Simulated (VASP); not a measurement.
# CoSi8H (an interface model) in VASP: relaxation of the atoms with PBE

Aim: the relaxation of the atoms of CoSi8H (an interface model) with PBE.

Everything below comes from runs of VASP 6.6.1. Logs are shortened: lines on timing, memory, paths and dates and some standing lists are left out, and cuts for length are marked.

## (1) The crystal as given

The cell holds a interface, 10 atoms: a = 3.867 Å, b = 3.867 Å, c = 24.310 Å, α = 90.00°, β = 90.00°, γ = 120.00°.

The cell was built by a generator and needn't be a form met in nature.

## (2) Relaxation of the atoms, PBE

INCAR

```
PREC = Accurate
ENCUT = 520
EDIFF = 1E-7
ISMEAR = 1
SIGMA = 0.1
LREAL = F
LASPH = T
NELM = 120
ALGO = Normal
ISIF = 2
LWAVE = F
LCHARG = F
LDIPOL = T
IDIPOL = 3
DIPOL = 0.5 0.5 0.514
GGA = PE
IBRION = 2
NSW = 90
EDIFFG = -0.02
KPAR = 4
```

KPOINTS

```
regular mesh
0
Gamma
  10 10 1
```

POSCAR

```
CoSi8H
1.0
    3.8668983000      0.0000000000      0.0000000000
   -1.9334491000      3.3488322000      0.0000000000
    0.0000000000      0.0000000000     24.3101565600
Si Co H
8 1 1
Direct
    0.0000000000      0.0000000000      0.3085130300
    0.6666670000      0.3333330000      0.3409822100
    0.6666670000      0.3333330000      0.4383897700
    0.3333330000      0.6666670000      0.4708589500
    0.3333330000      0.6666670000      0.5682665000
    0.0000000000      0.0000000000      0.6007356900
    0.0000000000      0.0000000000      0.6912328400
    0.3333330000      0.6666670000      0.7531895800
    0.6666670000      0.3333330000      0.7222112100
    0.0000000000      0.0000000000      0.2468104200
```

Potentials or basis: VASP PAW PBE potentials, release 64 (Si, Co, H).

Command:

```console
$ cat potpaw_PBE.64/Si/POTCAR potpaw_PBE.64/Co/POTCAR potpaw_PBE.64/H/POTCAR > POTCAR
$ mpirun -np 4 vasp_std > vasp.out
```

OUTCAR:

```text
PREC = Accurate
   ENCUT = 520
   EDIFF = 1E-7
   ISMEAR = 1
   LREAL = F
   LASPH = T
   NELM = 120
   ISIF = 2
   GGA = PE
   IBRION = 2
   NSW = 90
   EDIFFG = -0.02

 ion  position               nearest neighbor table
   1  0.000  0.000  0.309-  10 1.50   2 2.37   2 2.37   2 2.37
   2  0.667  0.333  0.341-   1 2.37   1 2.37   1 2.37   3 2.37
   3  0.667  0.333  0.438-   4 2.37   4 2.37   4 2.37   2 2.37
   4  0.333  0.667  0.471-   3 2.37   3 2.37   3 2.37   5 2.37
   5  0.333  0.667  0.568-   6 2.37   6 2.37   6 2.37   4 2.37
   6  0.000  0.000  0.601-   7 2.20   5 2.37   5 2.37   5 2.37
   7  0.000  0.000  0.691-   6 2.20   9 2.36   9 2.36   9 2.36   8 2.69   8 2.69   8 2.69
   8  0.333  0.667  0.753-   9 2.36   9 2.36   9 2.36   7 2.69   7 2.69   7 2.69
   9  0.667  0.333  0.722-   7 2.36   8 2.36   8 2.36   7 2.36   7 2.36   8 2.36
  10  0.000  0.000  0.247-   1 1.50

  LATTYP: Found a hexagonal cell.
 ALAT       =     3.8668983000
 C/A-ratio  =     6.2867328474

  Lattice vectors:

 A1 = (   3.8668983000,   0.0000000000,   0.0000000000)
 A2 = (  -1.9334491000,   3.3488322000,   0.0000000000)
 A3 = (   0.0000000000,   0.0000000000,  24.3101565600)

Analysis of symmetry for initial positions (statically):
=====================================================================
 Subroutine PRICEL returns:
 Original cell was already a primitive cell.

 Routine SETGRP: Setting up the symmetry group for a
 hexagonal supercell.

 Subroutine GETGRP returns: Found  6 space group operations
 (whereof  6 operations were pure point group operations)
 out of a pool of 24 trial point group operations.

The static configuration has the point symmetry C_3v.

Analysis of symmetry for dynamics (positions and initial velocities):
=====================================================================
 Subroutine PRICEL returns:
 Original cell was already a primitive cell.

 Routine SETGRP: Setting up the symmetry group for a
 hexagonal supercell.

 Subroutine GETGRP returns: Found  6 space group operations
 (whereof  6 operations were pure point group operations)
 out of a pool of 24 trial point group operations.

The dynamic configuration has the point symmetry C_3v.

 Subroutine INISYM returns: Found  6 space group operations
 (whereof  6 operations are pure point group operations),
 and found     1 'primitive' translations

----------------------------------------------------------------------------------------

                                     Primitive cell

  volume of cell :     314.8066

  direct lattice vectors                    reciprocal lattice vectors
     3.866898300  0.000000000  0.000000000     0.258605198  0.149305775  0.000000000
    -1.933449100  3.348832200  0.000000000     0.000000000  0.298611558  0.000000000
     0.000000000  0.000000000 24.310156560     0.000000000  0.000000000  0.041135070

  length of vectors
     3.866898300  3.866898308 24.310156560     0.298611558  0.298611558  0.041135070

  position of ions in fractional coordinates (direct lattice)
     0.000000000  0.000000000  0.308513030
     0.666667000  0.333333000  0.340982210
     0.666667000  0.333333000  0.438389770
     0.333333000  0.666667000  0.470858950
     0.333333000  0.666667000  0.568266500
     0.000000000  0.000000000  0.600735690
     0.000000000  0.000000000  0.691232840
     0.333333000  0.666667000  0.753189580
     0.666667000  0.333333000  0.722211210
     0.000000000  0.000000000  0.246810420

  ion indices of the primitive-cell ions
   primitive index   ion index
                 1           1
                 2           2
                 3           3
                 4           4
                 5           5
                 6           6
                 7           7
                 8           8
                 9           9
                10          10

----------------------------------------------------------------------------------------

 KPOINTS: regular mesh

Automatic generation of k-mesh.
 Grid dimensions read from file:
 generate k-points for:   10   10    1

 Generating k-lattice:

  Cartesian coordinates                     Fractional coordinates (reciprocal lattice)
     0.025860520  0.014930578  0.000000000     0.100000000  0.000000000  0.000000000
     0.000000000  0.029861156  0.000000000     0.000000000  0.100000000  0.000000000
     0.000000000  0.000000000  0.041135070     0.000000000  0.000000000  1.000000000

  Length of vectors
     0.029861156  0.029861156  0.041135070

  Shift w.r.t. Gamma in fractional coordinates (k-lattice)
     0.000000000  0.000000000  0.000000000

 Subroutine IBZKPT returns following result:
 ===========================================

 Found     14 irreducible k-points:

 Following reciprocal coordinates:
            Coordinates               Weight
  0.000000  0.000000  0.000000      1.000000
  0.100000 -0.000000  0.000000      6.000000
  0.200000 -0.000000  0.000000      6.000000
  0.300000  0.000000  0.000000      6.000000
  0.400000 -0.000000  0.000000      6.000000
  0.500000  0.000000  0.000000      3.000000
  0.100000  0.100000  0.000000      6.000000
  0.200000  0.100000  0.000000     12.000000
  0.300000  0.100000  0.000000     12.000000
  0.400000  0.100000  0.000000     12.000000
  0.200000  0.200000  0.000000      6.000000
  0.300000  0.200000  0.000000     12.000000
  0.400000  0.200000  0.000000      6.000000
  0.300000  0.300000  0.000000      6.000000
   k-points           NKPTS =     14   k-points in BZ     NKDIM =     14   number of bands    NBANDS=     27
   number of dos      NEDOS =    301   number of ions     NIONS =     10
   total plane-waves  NPLWV = 172800
   dimension x,y,z NGX =    30 NGY =   30 NGZ =  192
   dimension x,y,z NGXF=    60 NGYF=   60 NGZF=  384
   ions per type =               8   1   1
   NGX,Y,Z   is equivalent  to a cutoff of  12.90, 12.90, 13.13 a.u.
   NGXF,Y,Z  is equivalent  to a cutoff of  25.80, 25.80, 26.26 a.u.
 SYSTEM =  unknown system
   PREC   = accura    normal or accurate (medium, high low for compatibility)
   ISTART =      0    job   : 0-new  1-cont  2-samecut
   ICHARG =      2    charge: 1-file 2-atom 10-const
   ISPIN  =      1    spin polarized calculation?
   LNONCOLLINEAR =      F non collinear calculations
   LSORBIT =      F    spin-orbit coupling
   LASPH  =      T    aspherical Exc in radial PAW
   ENCUT  =  520.0 eV  38.22 Ry    6.18 a.u.   7.19  7.19 45.20*2*pi/ulx,y,z
   NELM   =    120;   NELMIN=  2; NELMDL= -5     # of ELM steps
   EDIFF  = 0.1E-06   stopping-criterion for ELM
   LREAL  =      F    real-space projection
   EDIFFG = -.2E-01   stopping-criterion for IOM
   NSW    =     90    number of steps for IOM
   IBRION =      2    ionic relax: 0-MD 1-quasi-New 2-CG
   NFREE  =      1    steps in history (QN), initial steepest desc. (CG)
   ISIF   =      2    stress and relaxation
   ISYM   =      2    0-nonsym 1-usesym 2-fastsym
   POTIM  = 0.5000    time-step for ionic-motion
   TEBEG  =    0.0;   TEEND  =   0.0 temperature during run
   PSTRESS=    0.0 pullay stress
   NELECT =      42.0000    total number of electrons
   NUPDOWN=      -1.0000    fix difference up-down
   EMIN   =  10.00;   EMAX   =-10.00  energy-range for DOS
   EFERMI =   0.00;   METHOD = LEGACY
   ISMEAR =     1;   SIGMA  =   0.10  broadening in eV -4-tet -1-fermi 0-gaus
   EFERMI_NEDOS =   21; number of points for ismear=-14 and -15
   IALGO  =     38    algorithm
   IMIX   =      4    mixing-type and parameters
     AMIX     =   0.40;   BMIX     =  1.00
     AMIX_MAG =   1.60;   BMIX_MAG =  1.00
  volume/ion in A,a.u.               =      31.48       212.44
  Fermi-wavevector in a.u.,A,eV,Ry     =   0.836521  1.580795  9.520904  0.699767
  Thomas-Fermi vector in A             =   1.950259
   LORBIT       =      0    0 simple, 1 ext, 2 COOP (PROOUT), +10 PAW based schemes
   GGA     = PE    functional components
   LHFCALC =     F    Hartree Fock is set to
   AEXX    =    0.0000 exact exchange contribution
   IVDW    =     0    specifies the selected vdW correction
   LEPSILON=     F    determine dielectric tensor
   LRPA    =     F    only Hartree local field effects (RPA)
 conjugate gradient relaxation of ions
 non-spin polarized calculation
 Methfessel and Paxton  Order N= 1 SIGMA  =   0.10
  energy-cutoff  :      520.00
  volume of cell :      314.81
 maximum number of plane-waves:      8528
 NGX is ok and might be reduce to    30
   NGX = 15   NGY = 15   NGZ = 91

 dipolmoment           0.000000      0.000000     -0.325384 electrons x Angstroem

--------------------------------------- Ionic step        1  -------------------------------------------

 number of electron      41.9999999 magnetization

 Free energy of the ion-electron system (eV)
  ---------------------------------------------------
  ext. energy  EPLUGINS =         0.00000000
  ---------------------------------------------------
  free energy    TOTEN  =       -52.78575796 eV

  energy without entropy =      -52.78123777  energy(sigma->0) =      -52.78425123

------------------------ aborting loop because EDIFF is reached ----------------------------------------

  FORCE on cell =-STRESS in cart. coord.  units (eV):
  Direction    XX          YY          ZZ          XY          YZ          ZX
  --------------------------------------------------------------------------------------
  -------------------------------------------------------------------------------------
  Total       -3.3239420     -3.3239421      2.5297845     -0.0000000      0.0000000     -0.0000000
  in kB      -16.9168746    -16.9168750     12.8750886     -0.0000003      0.0000000     -0.0000000
  external PRESSURE =      -6.9862203 kB  Pullay stress =       0.0000000 kB
[... 33 lines left out ...]
 number of electron      41.9999998 magnetization

------------------------ aborting loop because EDIFF is reached ----------------------------------------

 vacuum level on the upper side and lower side of the slab       (xc-potential included)        -0.109        -0.484

  FORCE on cell =-STRESS in cart. coord.  units (eV):
  Direction    XX          YY          ZZ          XY          YZ          ZX
  --------------------------------------------------------------------------------------
  -------------------------------------------------------------------------------------
  Total       -1.6518752     -1.6518752     -1.0030876     -0.0000000      0.0000000     -0.0000000
  in kB       -8.4070555     -8.4070557     -5.1051154     -0.0000001      0.0000000     -0.0000000
  external PRESSURE =      -7.3064089 kB  Pullay stress =       0.0000000 kB
[... 69 lines left out ...]
  FREE ENERGIE OF THE ION-ELECTRON SYSTEM (eV)
  ---------------------------------------------------
  free  energy   TOTEN  =       -53.0444544461 eV

  energy  without entropy=      -53.0418282891  energy(sigma->0) =      -53.04357906

[... ionic steps 4 to 18 ...]

--------------------------------------- Ionic step       19  -------------------------------------------

 number of electron      42.0000000 magnetization

------------------------ aborting loop because EDIFF is reached ----------------------------------------
[... 83 lines left out ...]
--------------------------------------- Ionic step       21  -------------------------------------------

 number of electron      42.0000000 magnetization

 dipolmoment           0.000000      0.000000      0.038433 electrons x Angstroem

 Free energy of the ion-electron system (eV)
  ---------------------------------------------------
  ext. energy  EPLUGINS =         0.00000000
  ---------------------------------------------------
  free energy    TOTEN  =       -53.15110583 eV

  energy without entropy =      -53.14437648  energy(sigma->0) =      -53.14886272

 E-fermi :   1.2986     XC(G=0):  -5.8852

 val. band max:        1.2861725567   @ k =   0.3000   0.1000   0.0000
 cond. band min:       1.3082560897   @ k =   0.2000   0.2000   0.0000
 fundamental gap:      0.0220835330
 Fermi energy:         1.2986240709

 k-point     1 :       0.0000    0.0000    0.0000
  band No.  band energies     occupation
      1     -10.6503      2.00000
      2     -10.3513      2.00000
      3      -9.7332      2.00000
      4      -8.9319      2.00000
      5      -5.5511      2.00000
      6      -4.5205      2.00000
[... 409 lines left out ...]
     26       4.1334      0.00000
     27       4.9816      0.00000

------------------------ aborting loop because EDIFF is reached ----------------------------------------

 vacuum level on the upper side and lower side of the slab       (xc-potential included)         0.258        -0.269

  FORCE on cell =-STRESS in cart. coord.  units (eV):
  Direction    XX          YY          ZZ          XY          YZ          ZX
  --------------------------------------------------------------------------------------
  -------------------------------------------------------------------------------------
  Total       -0.3991277     -0.3991277     -0.2067530     -0.0000000      0.0000000      0.0000000
  in kB       -2.0313212     -2.0313212     -1.0522491     -0.0000000      0.0000000      0.0000000
  external PRESSURE =      -1.7049638 kB  Pullay stress =       0.0000000 kB
[... 25 lines left out ...]
  FREE ENERGIE OF THE ION-ELECTRON SYSTEM (eV)
  ---------------------------------------------------
  free  energy   TOTEN  =       -53.1511058348 eV

  energy  without entropy=      -53.1443764807  energy(sigma->0) =      -53.14886272

 reached required accuracy - stopping structural energy minimisation

 vacuum level on the upper side and lower side of the slab         6.216         5.678
```

Run time: 10 min. Hardware: 4 MPI ranks of Intel Xeon 6975P-C (Granite Rapids), shared host; peak memory 0.52 GiB.

Results:

* Free energy: -53.1511 eV
* Energy gained by relaxing: 36.5 meV/atom
* Ionic steps: 21
* Largest force after relaxing: 0.015 eV/Å
* Band gap on the k mesh: none (metal or under the smearing width)

Forces in eV/Å, atoms in the order of the input:
```
Si   0.000  0.000  0.013
Si   0.000  0.000  0.003
Si   0.000  0.000  0.000
Si   0.000  0.000  0.005
Si   0.000  0.000 -0.004
Si   0.000  0.000 -0.015
Si   0.000  0.000  0.002
Si   0.000  0.000 -0.011
Co   0.000  0.000  0.003
H    0.000  0.000  0.004
```

The path:
| step | energy change (eV) | largest force (eV/Å) | pressure (GPa) |
| --- | --- | --- | --- |
| 1 | 0.0000 | 2.3477 | -0.70 |
| 2 | -0.2522 | 0.8394 | -0.73 |
| 3 | -0.2587 | 0.7779 | -0.67 |
| 4 | -0.3213 | 0.5523 | -0.47 |
| 5 | -0.3418 | 0.5410 | -0.26 |
| 6 | -0.3541 | 0.4323 | -0.26 |
| 7 | -0.3574 | 0.2392 | -0.27 |
| 8 | -0.3622 | 0.1084 | -0.24 |
| 9 | -0.3624 | 0.1318 | -0.24 |
| 10 | -0.3635 | 0.0603 | -0.23 |
| 11 | -0.3638 | 0.0738 | -0.23 |
| 12 | -0.3644 | 0.0507 | -0.21 |
| 13 | -0.3644 | 0.0619 | -0.21 |
| 14 | -0.3649 | 0.0445 | -0.21 |
| 15 | -0.3650 | 0.0466 | -0.21 |
| 16 | -0.3651 | 0.0267 | -0.21 |
| 17 | -0.3651 | 0.0256 | -0.20 |
| 18 | -0.3652 | 0.0244 | -0.20 |
| 19 | -0.3652 | 0.0353 | -0.19 |
| 20 | -0.3653 | 0.0229 | -0.18 |
| 21 | -0.3653 | 0.0146 | -0.17 |

Final structure:
```
CELL_PARAMETERS angstrom
3.86690 0.00000 0.00000
-1.93345 3.34883 0.00000
0.00000 0.00000 24.31016
ATOMIC_POSITIONS crystal
Si 0.00000 0.00000 0.30928
Si 0.66667 0.33333 0.34067
Si 0.66667 0.33333 0.43804
Si 0.33333 0.66667 0.47056
Si 0.33333 0.66667 0.56813
Si 0.00000 0.00000 0.59985
Si 0.00000 0.00000 0.69814
Si 0.33333 0.66667 0.74432
Co 0.66667 0.33333 0.72481
H 0.00000 0.00000 0.24740
```

Levels at points of the mesh, in eV from the Fermi level:
| k point | band 17 | band 18 | band 19 | band 20 | band 21 | band 22 | band 23 | band 24 | band 25 | band 26 |
| --- | --- | --- | --- | --- | --- | --- | --- | --- | --- | --- |
| (0.00, 0.00, 0.00) | -0.90 | -0.46 | -0.46 | 0.34 | 1.31 | 1.59 | 1.64 | 1.64 | 2.00 | 2.55 |
| (0.50, 0.00, 0.00) | -2.03 | -1.90 | -1.64 | -1.17 | -0.84 | 0.08 | 0.73 | 1.31 | 1.48 | 1.65 |
